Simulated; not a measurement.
Level of theory: DFT PBE, scalar-relativistic, plane waves, PAW. All cells share a 420 eV cutoff and Γ-centred k meshes spaced at most about 0.3 Å⁻¹ (about 0.25 or finer for metals, 2π included). No spin polarisation.

Temperature and zero-point effects are left out.

Two relaxed structures of Ge2Sb2Te:

A.

```
CELL_PARAMETERS angstrom
4.07903 0.00000 0.00000
-2.03951 3.53254 0.00000
0.00000 0.00000 9.20222
ATOMIC_POSITIONS crystal
Ge 0.00000 0.00000 0.99613
Ge 0.66667 0.33333 0.61825
Sb 0.66667 0.33333 0.17239
Sb 0.33333 0.66667 0.80715
Te 0.33333 0.66667 0.40609
```

B.

```
CELL_PARAMETERS angstrom
-2.10727 6.20987 3.02707
2.10727 -6.20987 3.02707
2.10727 6.20987 -3.02707
ATOMIC_POSITIONS crystal
Ge 0.33800 0.00725 0.33075
Ge 0.67651 0.00725 0.66925
Sb 0.36884 0.22918 0.13966
Sb 0.08952 0.22918 0.86034
Te 0.77714 0.27714 0.50000
```

Question: Which would you expect to be lower, and how large is the difference?

Answer: B is lower, by 79 meV/atom. A has space group P3m1 (No. 156), 26.5 Å³/atom and no gap on its mesh; B has space group Imm2 (No. 44), 31.7 Å³/atom and no gap. Counting all near atoms (for each partner element, those within 1.25 times its shortest distance or 1.15 times the sum of covalent radii, where it is the nearest in units of that sum or under 1.3; a plus sign parts groups by distance over the sum of covalent radii), A has Ge 6, Sb 6, Te 7 and B has Ge 4, Sb 3+1+2, Te 2. The lower one is the more open, so pressure narrows the difference. Even the lower one lies +0.08 eV/atom against the reference forms of the elements (uncorrected), so neither is stable at this level. In A, around Ge on its first site lie 6 Sb at 2.86–2.93 Å; around Sb on its first site lie 3 Ge at 2.86 Å and 3 Te at 3.19 Å; Te has 3 Ge at 3.06 Å and 3 Sb at 3.19 Å; 2 more sites not described. In B, Ge is surrounded by 1 Te at 2.66 Å and 3 Sb at 2.72–2.73 Å; Sb has 3 Ge at 2.72–2.73 Å; Te has 2 Ge at 2.66 Å. Both come from invented guesses. The lowest form computed isn't among them: it has space group Cmc2_1 (No. 36), 31.5 Å³/atom and lies 10 meV/atom below the best shown.

Spin–orbit coupling, which can matter for Sb and Te, is left out. Cells relaxed within their symmetry can be saddle points. Some structure types and database cells were kept out of the candidates from the start, so a known form may be missing.
